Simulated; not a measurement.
Computed with DFT PBE, scalar-relativistic, plane waves, PAW. All cells share a 420 eV cutoff and Γ-centred k meshes spaced at most about 0.3 Å⁻¹ (about 0.25 or finer for metals, 2π included). No spin polarisation.

Each guess is relaxed in cell and atoms at zero pressure, on a coarse mesh first where it starts far from rest and then on a converged one. The steps can't lower the symmetry of the start, but it can rise. Energies are static (0 K, no zero-point motion).

Two unrelaxed guesses for HfAl2N3:

A.

```yaml
crystal:
  lattice:
    - [3.31416, 0.00000, 0.00000]
    - [-1.65708, 2.87015, 0.00000]
    - [0.00000, 0.00000, 17.18496]
  atoms:
    - { symbol: Hf, position: [0.33333, 0.66667, 0.83333] }
    - { symbol: Hf, position: [0.33333, 0.66667, 0.16667] }
    - { symbol: Al, position: [0.66667, 0.33333, 0.00000] }
    - { symbol: Al, position: [0.66667, 0.33333, 0.33333] }
    - { symbol: Al, position: [0.66667, 0.33333, 0.66667] }
    - { symbol: Al, position: [0.33333, 0.66667, 0.50000] }
    - { symbol: N, position: [0.00000, 0.00000, 0.75000] }
    - { symbol: N, position: [0.00000, 0.00000, 0.08333] }
    - { symbol: N, position: [0.00000, 0.00000, 0.41667] }
    - { symbol: N, position: [0.00000, 0.00000, 0.91667] }
    - { symbol: N, position: [0.00000, 0.00000, 0.25000] }
    - { symbol: N, position: [0.00000, 0.00000, 0.58333] }
```

B.

```yaml
crystal:
  lattice:
    - [3.37751, 0.00000, 0.00000]
    - [-1.68875, 2.92501, 0.00000]
    - [0.00000, 0.00000, 8.27317]
  atoms:
    - { symbol: Hf, position: [0.00000, 0.00000, 0.00000] }
    - { symbol: Al, position: [0.33333, 0.66667, 0.66667] }
    - { symbol: Al, position: [0.66667, 0.33333, 0.33333] }
    - { symbol: N, position: [0.66667, 0.33333, 0.83333] }
    - { symbol: N, position: [0.00000, 0.00000, 0.50000] }
    - { symbol: N, position: [0.33333, 0.66667, 0.16667] }
```

Problem. Do they relax into the same structure? If not, which is lower?

Solution. No. B ends lower, by 0.34 eV/atom. A: P-6m2 at 13.6 Å³/atom → P-6m2 at 10.0 Å³/atom; B: P-3m1 at 13.6 Å³/atom → P-3m1 at 9.6 Å³/atom. Counting N atoms around Al and Hf (those within 1.25 times the shortest such distance or 1.15 times the sum of covalent radii, 1.27 where that leaves under three), the end of A and the end of B both have Hf 6, Al 6. End of A. Conventional cell: a = 2.965 Å, c = 15.780 Å. Hf has 6 N at 2.24 Å, 6 Hf at 2.96 Å and 6 Al at 3.17–3.18 Å; Al on a site of symmetry -6m2 has 6 N at 2.11 Å, 6 Al at 2.96 Å and 6 Hf at 3.17 Å; N on its first site is surrounded by 3 Al at 2.11 Å, 3 Hf at 2.24 Å and 1 N at 2.50 Å; 4 more sites not described. End of B. Conventional cell: a = 2.980 Å, c = 7.516 Å. Hf has 6 N at 2.26 Å, 6 Hf at 2.98 Å and 6 Al at 3.10 Å; Al is surrounded by 6 N at 2.05–2.08 Å, 9 Al at 2.91–2.98 Å and 3 Hf at 3.10 Å; around N on a site of symmetry 3m lie 3 Al at 2.05 Å and 3 Hf at 2.26 Å; 1 more site not described.

Ends held by symmetry can be saddle points. Neither end is the lowest form computed: that has Hf and Al ordered on wurtzite sites, space group P3m1 (No. 156) and lies 33 meV/atom below the better end. Spin–orbit coupling, which can matter for Hf, is left out. Some structure types and database cells were kept out of the candidates from the start, so a known form may be missing.
